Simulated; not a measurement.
Theory: DFT PBE, scalar-relativistic, plane waves, PAW. The final run on the 9-atom cell used 420 eV, a Γ-centred 8×8×6 mesh, 0.10 eV smearing and no spin polarisation.

The zero of energy is the elements' standard structures at the same level; no fitted shifts are applied.

Question: Suggest a trial structure for a monoclinic metal with formula Nb₂MoS₆, with a formation energy near −0.99 eV/atom and about 22 Å³ per atom, in a cell of 9 atoms. Its symmetry should be C2 (No. 5).

Answer: Nb₂MoS₆, space group C2 (No. 5). Around Nb lie 6 S at 2.47–2.48 Å, 3 Mo at 3.30 Å and 3 Nb at 3.30 Å; around Mo lie 6 S at 2.43 Å and 6 Nb at 3.30 Å; S on its first site is surrounded by 1 Mo at 2.43 Å and 2 Nb at 2.47 Å; S on its second site is surrounded by 1 Mo at 2.43 Å and 2 Nb at 2.47–2.48 Å; 1 more site not described.

```
CELL_PARAMETERS angstrom
4.95454 -2.85917 0.00000
4.95454 2.85917 0.00000
-1.71877 0.00000 6.88033
ATOMIC_POSITIONS crystal
Nb 0.58910 0.07759 0.00002
Nb 0.92241 0.41090 0.99998
Mo 0.25568 0.74432 0.00000
S 0.88998 0.70503 0.77414
S 0.21663 0.03161 0.77417
S 0.54315 0.37845 0.77418
S 0.96839 0.78337 0.22583
S 0.29497 0.11002 0.22586
S 0.62155 0.45685 0.22582
```

- Volume per atom: 21.7 Å³
- Density: 4.0 g/cm³
- Energy over the elements: −0.99 eV/atom
- Gap on the 8×8×6 mesh of the 9-atom cell: 0 eV (a metal)

The structure comes from a generated guess, relaxed at this level; another structure or a mixture of phases may lie lower. The answer needn't be unique; the calculation gave this one.

No dispersion correction is applied, so the spacing and binding between layers, chains or molecules are poorly described. The reference form of S is held partly by dispersion forces, which this level lacks. Symmetry constrained the relaxation, so the result can be a saddle point.

Wall time of the runs with 9 atoms in the input, where recorded: PBE single point, 25 s; PBE cell relaxation (3 runs), 25 s to 7.6 min each. They ran on 4 threads of Intel Xeon at 2.5 GHz (Skylake/Cascade Lake). Launch command: `dft run input.yaml --threads 4 --pin off --max-ram 8192MiB --backend cpu --events-out ev --progress --plain --runs-dir out`. The times give a sense of scale, and aren't a controlled comparison. The hosts were shared, and the program was a development build.
